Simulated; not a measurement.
Two free-standing sheets computed with an electronic-structure code: SrCl2 (2H monolayer, relaxed with r2SCAN, a = 4.187 Å); ZnSe (honeycomb monolayer, relaxed with r2SCAN, a = 4.054 Å). Levels count from the vacuum; they are Kohn-Sham or hybrid levels of free sheets, without interface dipoles, strain from stacking or quasiparticle shifts. Simulated, non-magnetic, generated structures, which need not be known phases.

| level | SrCl2 valence top (eV) | SrCl2 conduction bottom (eV) | ZnSe valence top (eV) | ZnSe conduction bottom (eV) |
| --- | --- | --- | --- | --- |
| PBE | -8.12 | -3.09 | -5.94 | -4.07 |
| r2SCAN | -8.50 | -3.05 | -6.19 | -3.73 |
| HSE06 | -9.09 | -2.79 | -6.54 | -3.45 |
| HSE06+SOC | -9.09 | -2.79 | -6.41 | -3.45 |
| PBE0 | -9.49 | -2.46 | -6.89 | -3.15 |

(1) Work out the band offsets of the pair with HSE06+SOC.

(2) Which type of alignment is that, and where do carriers collect?

(3) What is the lattice mismatch?

(4) Do the edges of ZnSe straddle the water redox levels at pH 0, −4.44 and −5.67 eV?

Answers

(1) Valence offset: -6.41 − (-9.09) = 2.68 eV, with ZnSe on top. Conduction offset: |-2.79 − (-3.45)| = 0.66 eV, with ZnSe lower.

(2) Type I: both edges of ZnSe lie inside the gap of SrCl2, so electrons and holes collect in ZnSe. All levels in the table give this type.

(3) (4.054 − 4.187)/4.187 = -3.2 %, so a stack forms a moiré pattern or strains both layers.

(4) The conduction bottom, -3.45 eV, lies 0.99 eV above H⁺/H₂, and the valence top, -6.41 eV, 0.74 eV below O₂/H₂O: yes, before overpotentials and solvation.

Only the levels marked +SOC include spin-orbit coupling.

Where an edge lies off the special points, it is a point of the mesh or the k point where a search put PBE's edge or least direct gap, reused for the other functionals, whose own edges may lie a little apart; PBE's own value is read along its path and can be a few hundredths of an eV high.

The meshes of the hybrids are coarse, so their gaps aren't converged to the digits shown.

Cost: 14 timed runs behind this (inputs of 2 to 3 atoms) needed 6.8 to 71 s of wall time each (median 32 s), on 2 threads of AMD EPYC 7R13 (Zen 3), plus one NVIDIA H100 GPU for 10 of the runs. Among them: PBE band structure (2 runs), 6.8 to 11 s each on 2 threads; PBE relaxation (2 runs), 16 to 40 s each on one NVIDIA H100 GPU, with 2 threads; r2SCAN relaxation (2 runs), 17 to 51 s each on one NVIDIA H100 GPU, with 2 threads; HSE06 single point (2 runs), 31 to 47 s each on one NVIDIA H100 GPU, with 2 threads. This isn't a like-for-like benchmark. The hosts were shared, so the times are rough. The program was a development build.
